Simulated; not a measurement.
A crystal relaxed with r2SCAN has space group P3m1 (No. 156) and a = 3.579 Å, c = 8.993 Å.

```json
{"atom": "Xx", "site": "1a", "x": "0.0000", "y": "0.0000", "z": "0.9874"}
{"atom": "Xx", "site": "1c", "x": "0.6667", "y": "0.3333", "z": "0.6843"}
{"atom": "Al", "site": "1b", "x": "0.3333", "y": "0.6667", "z": "0.3357"}
{"atom": "As", "site": "1c", "x": "0.6667", "y": "0.3333", "z": "0.9146"}
{"atom": "As", "site": "1b", "x": "0.3333", "y": "0.6667", "z": "0.6098"}
{"atom": "As", "site": "1a", "x": "0.0000", "y": "0.0000", "z": "0.2182"}
```

r2SCAN gives an indirect gap of 0.62 eV, from Γ to k = (0, 0.349, 0.323); the least direct gap is 1.13 eV at Γ. HSE06 gives an indirect gap of 0.99 eV, from Γ to k = (0, 0.349, 0.323); the least direct gap is 1.63 eV at Γ. A second conduction valley, at M, lies only 2 meV higher, so their order isn't settled. Meshes: r2SCAN 12×12×4, HSE06 6×6×2.

**Question.** Which element is Xx?
A. Tl
B. B
C. Ga
D. In

**Answer.** B. Xx is B: AlB2As3 as one 6-atom ordering (P3m1) on the zincblende lattice. B is surrounded by 4 As at 2.08–2.17 Å; B is surrounded by 4 As at 2.07–2.17 Å; Al is surrounded by 4 As at 2.32–2.46 Å; As is surrounded by 4 B at 2.07–2.17 Å; As is surrounded by 3 B at 2.17 Å and 1 Al at 2.46 Å; As is surrounded by 1 B at 2.08 Å and 3 Al at 2.32 Å.

The calculation is spin-unpolarised, and the structure need not be a phase that has been made.

The runs are scalar-relativistic, without spin-orbit coupling.

Where an edge lies off the special points, it is a point of the mesh or the k point where a search put PBE's edge or least direct gap, reused for the other functionals, whose own edges may lie a little apart.

Coordinates of k points refer to the reciprocal vectors of the primitive cell of the runs.

The meshes of the hybrids are coarse, so their gaps aren't converged to the digits shown.

Run times: 6 timed runs behind this (inputs of 6 atoms) took 9.5 to 74 s of wall time each (median 51 s), on 4 threads of Arm Neoverse V1. Of these: PBE band structure, 9.5 s; r2SCAN single point, 19 s; PBE relaxation, 45 s; r2SCAN relaxation, 58 s; HSE06 single point, 68 s. Launch command: `dft run input.yaml --threads 4 --pin off --max-ram 6451MiB --backend cpu --events-out ev --progress --plain --runs-dir out`. The times give a sense of scale, and aren't a controlled comparison. The hosts were shared, so the times are rough. The program was a development build.
